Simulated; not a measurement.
CuS:

```xyz
4
Lattice="1.7178 2.9753 0.0000 -5.1533 2.9753 0.0000 0.0000 0.0000 3.3529" Properties=species:S:1:pos:R:3 pbc="T T T"
Cu    0.0000    0.0000    0.0000
Cu   -1.7178    2.9753    0.0000
S    -3.4355    3.9670    1.6765
S    -1.7178    0.9918    1.6765
```

Measurements of this composition are mostly on another form, of space group No. 194.

The cell isn't the ideal one: another cell of the same crystal, with 4 atoms.

Base run:

```yaml
Program: an electronic-structure code
Functional: PBEsol
Potentials_or_basis: built-in PAW
Cutoff: "420 eV (not typed: the program's choice for these potentials)"
k_mesh: 6 × 3 × 6
Occupations: gaussian, width 0.05 eV
Spin: collinear spin, antiferromagnetic start
Starting_moments: "[0.6, -0.6, 0.0, 0.0] μB"
Hubbard_terms: Cu d U = 4 eV
```

Its results: band gap on the k mesh none (metal or under the smearing width); pressure -12.5 GPa; net moment 0.00 μB per cell; largest force 0.005 eV/Å.

Q: The run is repeated on the same cell with these changes: functional from PBEsol to r2SCAN; cutoff from 420 eV (not typed: the program's choice for these potentials) to 500 eV (not typed: the program's choice for these potentials); hubbard terms from Cu d U = 4 eV to Cu d U = 5 eV. What comes out?

A: Band gap on the k mesh none (metal or under the smearing width); pressure -9.4 GPa; net moment 0.00 μB per cell; largest force 0.005 eV/Å.

Several settings changed at once, so the effect can't be laid on one alone.

Caveats: the magnetic or orbital state may not be the lowest; the PAW data sets come from PBE, with cores solved anew for the run's functional, which leaves a small shift of forces and pressure; the starting moments weren't kept.

Wall times with 4 atoms in the input: PBEsol+U single point, 6 s; r2SCAN+U single point, 40 s. They ran on 2 threads of Arm Neoverse V2. Launch command: `dft run input.yaml --threads 2 --pin off --max-ram 5632MiB --backend cpu --events-out ev --progress --plain --runs-dir out`. This isn't a like-for-like benchmark. The hosts were shared, and the program was a development build.
